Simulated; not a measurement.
# VO2: the cost of one run

Program: an electronic-structure code. Level of theory: DFT PBEsol, scalar-relativistic, plane waves, PAW. These are calculated values, not measurements.

## 1. Starting point

The structure is tetragonal, space group P4_2/mnm (No. 136). Conventional cell: a = 4.536 Å, b = 4.536 Å, c = 2.802 Å, α = 90.00°, β = 90.00°, γ = 90.00°. V (site symmetry mmm) has 6 O at 1.90 to 1.92 Å as nearest neighbours. O (site symmetry m2m) has 3 V at 1.90 to 1.92 Å as nearest neighbours.

Structure file:

```
V O
1.0
     4.53613    0.00000    0.00000
     0.00000    4.53613    0.00000
     0.00000    0.00000    2.80192
V O
2 4
Direct
  0.00000 0.00000 0.00000
  0.50000 0.50000 0.50000
  0.29890 0.29890 0.00000
  0.70110 0.70110 0.00000
  0.79890 0.20110 0.50000
  0.20110 0.79890 0.50000
```

It goes back to an entry of the Materials Project.

This cell was relaxed beforehand with the same method: volume 9.61 Å³/atom, gap on the mesh none (metal), site moments up to 0.8 μB.

The unstrained cell was computed beforehand with the same settings: E(σ→0) = -8018.3188 eV for 6 atoms, gap none (metal).

## 2. The cell strained by -1.5 %

input.yaml

```yaml
crystal:
  lattice:
    - [4.4680848879, 0.0, 0.0]
    - [0.0, 4.5531372652, 0.0]
    - [0.0, 0.0, 2.8124277607]
  atoms:
    - { symbol: V, position: [0.0, 0.0, 0.0], spin: -0.87 }
    - { symbol: V, position: [0.5, 0.5, 0.5], spin: -0.87 }
    - { symbol: O, position: [0.2988985823, 0.2988985823, 0.0] }
    - { symbol: O, position: [0.7011014177, 0.7011014177, 0.0] }
    - { symbol: O, position: [0.7988985823, 0.2011014177, 0.5] }
    - { symbol: O, position: [0.2011014177, 0.7988985823, 0.5] }
basis:
  ecutwfc: 420
kpoints:
  mp_grid: { grid: [8, 8, 12] }
hamiltonian:
  xc: pbesol
scf:
  occupations: { method: gaussian, width: 0.1 }
output:
  forces: true
  stress: true
  eigenvalues: true
  populations: true
magnetization:
  spin_polarized: true
relax:
  adjacent_minimum: "off"
  f_tol: 0.008
  max_steps: 40
  cell: { stress_tol: 0.015, fix: [a, angles] }
```

**Question.** How long does this run take on 1 thread of an Arm CPU, shared host, and how much memory does it need?

About 5.4 min, with a peak of 0.77 GiB.
